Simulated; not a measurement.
## CrTe₂ (1T monolayer) by several functionals

All numbers come from a plane-wave code. Values at 0 K without nuclear motion; no magnetic order is allowed, and the phase may be a hypothetical one.

CrTe₂ as a 1T monolayer, relaxed with r2SCAN. In-plane lattice: a = 3.495 Å, b = 3.495 Å, γ = 120.0°; thickness between the outer nuclei 3.37 Å. Cr is surrounded by 6 Te at 2.63 Å; Te is surrounded by 3 Cr at 2.63 Å.

```xyz
3
Lattice="3.4951 0.0000 0.0000 -1.7476 3.0269 0.0000 0.0000 0.0000 30.5429" Properties=species:S:1:pos:R:3 pbc="T T F"
Cr    0.0000    0.0000    9.0000
Te    0.0000    2.0179   10.6866
Te    1.7476    1.0090    7.3134
```
The sheet repeats along a and b alone.

On this one geometry the levels give:
```csv
level,k mesh,gap (eV),kind,edges,least direct gap (eV)
LDA,12×12×1,none (overlap 0.03),–,–,–
PBE,12×12×1,none (overlap 0.04),–,–,–
PBE+SOC,12×12×1,none (overlap 0.03),–,–,–
r2SCAN,12×12×1,none (overlap 0.05),–,–,–
```
All runs use a smearing of 0.02 eV.
Wave cutoffs: 420 eV, 500 eV (r2SCAN).

With r2SCAN the bands overlap by 0.05 eV (counted from 1, band 23 peaks at K and band 24 bottoms out at M): no gap. PBE+SOC gives no gap: the lowest nominally empty band dips 0.03 eV below the top of the last filled one (its bottom at M, the top at K), so the cell is a metal or semimetal at this level. With so small a gap spin-orbit coupling can invert the bands, which the size of the gap doesn't show: the edges may have crossed and parted again.

No level opens a gap, but no hybrid is among them, and semilocal functionals can close a real gap.

Only the levels marked +SOC include spin-orbit coupling.

Timing: 6 timed runs behind this (inputs of 3 atoms) needed 5.2 to 23 s of wall time each (median 13 s), on 2 threads of AMD EPYC 7R13 (Zen 3), plus one NVIDIA H100 GPU for 3 of the runs. Of these: LDA single point, 5.2 s on 2 threads; PBE band structure, 6.5 s on 2 threads; r2SCAN single point, 14 s on 2 threads; PBE relaxation, 23 s on one NVIDIA H100 GPU, with 2 threads. This isn't a like-for-like benchmark. The hosts were shared, so the times are rough. The program was a development build.
